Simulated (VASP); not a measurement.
# Bi₂Se₃: transport in the constant relaxation-time approximation

Bi₂Se₃, R-3m (no. 166), 5 atoms in the cell. PBEsol, Boltzmann transport, constant relaxation time; PAW potentials Bi_d, Se (PBE set).

Dense mesh (KPOINTS_ELPH): 18 × 18 × 18.

## Input

INCAR:
```
PREC     = Accurate       # precision mode
ENCUT    = 400            # plane-wave cutoff, eV
EDIFF    = 1E-8           # SCF threshold, eV
LREAL    = F              # projectors in reciprocal space
LASPH    = T              # aspherical terms in the spheres
LWAVE    = F              # write WAVECAR
LCHARG   = F              # write CHGCAR
ALGO     = Normal         # electronic algorithm
NELM     = 100            # most SCF steps
ISMEAR   = 0              # smearing method
SIGMA    = 0.01           # smearing width, eV
EFERMI   = MIDGAP       
GGA      = PS             # functional
ELPH_MODE= TRANSPORT    
ELPH_SCATTERING_APPROX= CRTA         
TRANSPORT_RELAXATION_TIME= 1E-14        
ELPH_ISMEAR= -24          
ELPH_SELFEN_TEMPS= 150 300 450 600
ELPH_SELFEN_CARRIER_DEN= -5e19 -5e18 5e18 5e19
TRANSPORT_NEDOS= 51           
ELPH_FERMI_NEDOS= 51           
KPAR     = 4            
ELPH_NBANDS= 32            
```

KPOINTS:
```
Automatic mesh
0
Gamma
  6 6 6
  0 0 0
```

KPOINTS_ELPH:
```
Automatic mesh
0
Gamma
  18 18 18
  0 0 0
```

POSCAR:
```
Bi2Se3
1.0
    2.0715000000      1.1959810826      9.5453333333
   -2.0715000000      1.1959810826      9.5453333333
    0.0000000000     -2.3919621653      9.5453333333
Bi Se
2 3
Direct
    0.5992000000      0.5992000000      0.5992000000
    0.4008000000      0.4008000000      0.4008000000
    0.7883000000      0.7883000000      0.7883000000
    0.2117000000      0.2117000000      0.2117000000
    0.0000000000      0.0000000000      0.0000000000
```

Commands:
```
cat potpaw_PBE.64/Bi_d/POTCAR potpaw_PBE.64/Se/POTCAR > POTCAR
mpirun -np 4 vasp_std > vasp.out
```

## Result

- Electron mobility at 300 K (cm^2/(V s)): 196
- Hole mobility at 300 K (cm^2/(V s)): 151
- Electrons less holes for that mobility (10^18 cm^-3): 5.00
- Holes less electrons for that mobility (10^18 cm^-3): 5.00
- Seebeck coefficient under electron doping at 300 K (uV/K): -141
- Seebeck coefficient under hole doping at 300 K (uV/K): 201

Transport by carrier density, chemical potential or approximation:

| approximation | T (K) | electrons less holes (cm^-3) | conductivity (S/m) | mobility (cm^2/(V s)) | Seebeck (uV/K) |
|---|---|---|---|---|---|
| CRTA | 300 | -5.00e+19 | 9.19e+04 | 115 | 110.6 |
| CRTA | 300 | -5.00e+18 | 1.21e+04 | 151 | 201.3 |
| CRTA | 300 | 5.00e+18 | 1.57e+04 | 196 | -141.3 |
| CRTA | 300 | 5.00e+19 | 1.32e+05 | 164 | -50.5 |

Limits: Conductivity, mobility and heat conductivity scale with the typed relaxation time, here the same at all temperatures, so the change of scattering with temperature is missing; runs without spin-orbit coupling miss its shifts and splittings of the bands, which are large with heavy elements; mobilities and Seebeck coefficients hold at a net 5e+18 electrons or 5e+18 holes per cm3, the lowest densities typed.

VASP 6.6.1 took 870 s on 4 cores (Intel Xeon 6975P-C (Granite Rapids)), a shared host.
